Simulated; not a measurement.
## Two runs on CsI

The cell was built from the rocksalt type and relaxed in the same program, and has space group Fm-3m; it needn't be a known or the stable phase.

First run: DFT, PBE, all-electron LAPW, scalar-relativistic.

Command: `dft run input.yaml --threads 1 --pin off --max-ram 2048MiB --backend cpu --events-out ev --progress --plain --runs-dir out` The run took 8.6 s on 1 thread of Arm Neoverse V2, on a shared host.

```yaml
crystal:
  lattice:
    - [0.0, 3.9271011332, 3.9271011332]
    - [3.9271011332, 0.0, 3.9271011332]
    - [3.9271011332, 3.9271011332, 0.0]
  atoms:
    - { symbol: Cs, position: [0.0, 0.0, 0.0] }
    - { symbol: I, position: [0.5, 0.5, 0.5] }
kpoints:
  mp_grid: { grid: [9, 9, 9] }
scf:
  occupations: { method: methfessel_paxton, width: 0.2 }
hamiltonian:
  xc: pbe
  pseudopotentials: { kind: all_electron, lapw: { basis_error: 0.00025 } }
output:
  forces: true
  stress: true
  eigenvalues: true
```

Result: converged; pressure 0.01 GPa; gap on the k mesh 3.87 eV (the mesh can miss the band edges); 8 SCF iterations.

No spin–orbit coupling, which matters for the heavy atoms here.

The input is then changed:

```diff
@@ -14,7 +14,9 @@
   xc: pbe
   pseudopotentials: { kind: all_electron, lapw: { basis_error: 0.00025 } }
+  dispersion: d3bj
 output:
   forces: true
   stress: true
   eigenvalues: true
+accuracy: high
```

Question: Predict the outcome of the changed run.

Answer: It converged; pressure -0.49 GPa; gap on the k mesh 3.87 eV (the mesh can miss the band edges); 8 SCF iterations.
